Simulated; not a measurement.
**Zone-centre phonons of CaS at 2.6 GPa: input and output**

Computed with an electronic-structure code, DFT PBE, scalar-relativistic, plane waves, PAW.

Launched with:
```bash
dft run input.yaml --threads 1 --pin off --max-ram 1228MiB --backend cpu --events-out ev --progress --plain --runs-dir out
```

Input (bare energies are in eV):
```yaml
crystal:
  lattice:
    - [0.0, 3.0899, 3.0899]
    - [3.0899, 0.0, 3.0899]
    - [3.0899, 3.0899, 0.0]
  atoms:
    - { symbol: Ca, position: [0.0, 0.0, 0.0] }
    - { symbol: S, position: [0.25, 0.25, 0.25] }
basis:
  ecutwfc: 420
kpoints:
  mp_grid: { grid: [6, 6, 6] }
hamiltonian:
  xc: pbe
scf:
  occupations: { method: fixed }
output:
  eigenvalues: true
phonons:
  method: dfpt
  dielectric: true
  rigid_motions: translations
  eigenvectors: true
```

The end of the output:
```
--- Phonons (Γ-DFPT): 2 representative perturbations + reference, on 46 of 216 k-points (Σ response iterations 6) ---
  k mesh reduced under 4 symmetry operations, with k and −k counted as one. Each operation leaves every solved perturbation unchanged. A smaller set is not considered because the run solves the response ...
  ASR residual: 1.312e-4 → 0.000e0 eV/Å²; symmetrization residual: 4.402e-6 eV/Å²
  ASR residual per site (eV/Å²): 7.90e-5 1.31e-4
  Γ frequencies (cm⁻¹): 0.00 0.00 0.00 278.99 278.99 278.99
  ε∞ (high-frequency dielectric tensor):
        3.662287    -0.000000    -0.000000
       -0.000000     3.662287     0.000000
       -0.000000     0.000000     3.662287
  ε⁰ (static dielectric tensor: ions relaxed, cell fixed):
        6.036155    -0.000000    -0.000000
       -0.000000     6.036155     0.000000
       -0.000000     0.000000     6.036155
  ε⁰ − ε∞ (ionic part):
        2.373869    -0.000000    -0.000000
       -0.000000     2.373869     0.000000
       -0.000000     0.000000     2.373869
  softest optical mode at Γ: 278.99 cm⁻¹; the repairs (sum rule, projections) moved no ω² at Γ by more than (1.16 cm⁻¹)²
  Born effective charges Z* (e; rows j = field, columns β = displacement):
    site 0:
         1.98651   -0.00000   -0.00000
         0.00000    1.98651    0.00000
         0.00000    0.00000    1.98651
    site 1:
        -1.98651    0.00000    0.00000
        -0.00000   -1.98651   -0.00000
        -0.00000   -0.00000   -1.98651
  Z* charge neutrality: 5.695e-4 e pre-enforcement
  solved inside a basis spanned on kpoints, on 6×6×6 k-points, its susceptibility summed on 10×10×10: ε∞ is read to err by 8.2e-3, Z* by 1.1e-2 e (field_mesh: kpoints solves on kpoints); Z* is corrected for ...
  optical modes at Γ without the LO–TO term, one row a degenerate level:
      ω (cm⁻¹) modes IR ((D/Å)²/amu)
        278.99      3            15.3341
  optical modes at Γ + LO–TO along q̂ = [1.0000, 0.0000, 0.0000]:
      ω (cm⁻¹) modes IR ((D/Å)²/amu)
        278.99      2            10.2227
        358.17      1             5.1114
  optical modes at Γ + LO–TO along q̂ = [0.0000, 1.0000, 0.0000]:
      ω (cm⁻¹) modes IR ((D/Å)²/amu)
        278.99      2            10.2227
        358.17      1             5.1114
  optical modes at Γ + LO–TO along q̂ = [0.0000, 0.0000, 1.0000]:
      ω (cm⁻¹) modes IR ((D/Å)²/amu)
        278.99      2            10.2227
        358.17      1             5.1114
```

The run took 23 s on 1 thread of Intel(R) Xeon(R) Platinum 8375C CPU @ 2.90GHz (Ice Lake) (shared host), peak memory 0.46 GiB.

The cell is the ideal cubic zincblende prototype; this isn't the usual structure of the compound.